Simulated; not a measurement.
## KAlH₄ — ⁴¹K NMR of the central transition

Cell: an entry of the Crystallography Open Database (COD; perhaps a calculated or model structure), ions relaxed with PBE at fixed cell.

Space group Pnma (No. 62); a = 8.8230, b = 5.8590, c = 7.3870 Å.

| site | Wyckoff | site symmetry | x | y | z |
| --- | --- | --- | --- | --- | --- |
| K | 4c | .m. | 0.3232 | 0.7500 | 0.6630 |
| Al | 4c | .m. | 0.0673 | 0.2500 | 0.6788 |
| H9 | 4c | .m. | 0.7102 | 0.2500 | 0.9615 |
| H13 | 8d | 1 | 0.5796 | 0.4757 | 0.6907 |
| H21 | 4c | .m. | 0.0952 | 0.7500 | 0.4256 |

One atom of each set is listed.

Computed with an electronic-structure code: DFT, r2SCAN, plane waves and PAW, scalar-relativistic, 500 eV cutoff, Γ-centred 3×5×4 k-points, Fermi–Dirac smearing 0.02 eV.

⁴¹K has I = 3/2 and Q = 73.40 mb (Pyykkö 2018); at 14.1 T its Larmor frequency is ν₀ = 15.4 MHz. Only the quadrupole interaction is simulated: positions count from each site's isotropic chemical shift, and J coupling is left out, as are shift anisotropy and dipolar coupling, which fast spinning averages.

Problem. Simulate the second-order pattern (fast magic-angle spinning, Gaussian broadening 0.2 kHz) of site K (10 H at 2.67–3.23 Å).

Solution. The calculation gives C_Q = 1.02 MHz and η = 0.88, so ν_Q = 0.510 MHz and the centre of gravity lies at -138 ppm (-2.12 kHz).

(offset (kHz), height): (-5.017, 0), (-4.846, 1), (-4.675, 7), (-4.504, 13), (-4.333, 18), (-4.162, 19), (-3.991, 20), (-3.820, 21), (-3.649, 23), (-3.478, 24), (-3.307, 25), (-3.136, 27), (-2.965, 30), (-2.794, 37), (-2.624, 66), (-2.453, 99), (-2.282, 100), (-2.111, 95), (-1.940, 74), (-1.769, 59), (-1.598, 52), (-1.427, 46), (-1.256, 42), (-1.085, 39), (-0.914, 36), (-0.743, 34), (-0.572, 32), (-0.401, 31), (-0.230, 29), (-0.059, 20), (0.112, 3), (0.283, 0)

Hardware: 1 thread of Arm Neoverse V1 (aarch64; 8 cores open to the job, memory cap 2.5 GiB, no GPU), a shared host with a load of 0.6 a core. Wall time 86 s, CPU time 86 s, peak memory 1.4 GiB.
